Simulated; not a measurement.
## Ti-47 nuclear quadrupole resonance in Ti₄P₃

Cell: an entry of the Crystallography Open Database (COD), ions relaxed with PBE at fixed cell.

Space group I-43d (No. 220); a = 7.4298 Å.

```
site  Wyckoff  site symmetry       x       y       z
  Ti      16c            .3.  0.0691  0.0691  0.0691
   P      12a           -4..  0.3750  0.0000  0.2500
```

One atom of each set is listed; the run and its k-mesh use a cell of 14 atoms with edges of 6.43, 6.43, 6.43 Å.

All values are calculated (DFT, r2SCAN, plane waves and PAW, scalar-relativistic, 500 eV cutoff, Γ-centred 6×6×6 k-points, Fermi–Dirac smearing 0.05 eV), not measured.

Ti-47: I = 5/2, Q = 302.0 mb (year-2017 value). Static lattice, zero field.

Problem. The simulated lines lie at 1.09, 2.19 MHz. What are |C_Q|, η and |V_zz| at Ti?

Solution. For I = 5/2 and η = 0 the lines are 3|C_Q|/20 and twice that; η pulls their ratio below 2. Here |C_Q| = 7.30 MHz, η = 0.00 and |V_zz| = 1.00 × 10²¹ V/m². The calculation gives V_zz positive; the lines don't show the sign. The site has 6 P at 2.46–2.69 Å; also 3 Ti at 2.88 Å.

An axis of threefold or higher order runs through Ti, so V_zz lies along it and η is zero.

With no gap above 0.1 eV, as in a metal, the gradients converge slowly in k; expect changes of a tenth or more on a denser mesh.

Hardware: 1 thread of Arm Neoverse V1 (aarch64; 8 cores open to the job, memory cap 2.5 GiB, no GPU), a shared host with a load of 0.5 a core. Wall time 84 s, CPU time 84 s, peak memory 0.89 GiB.
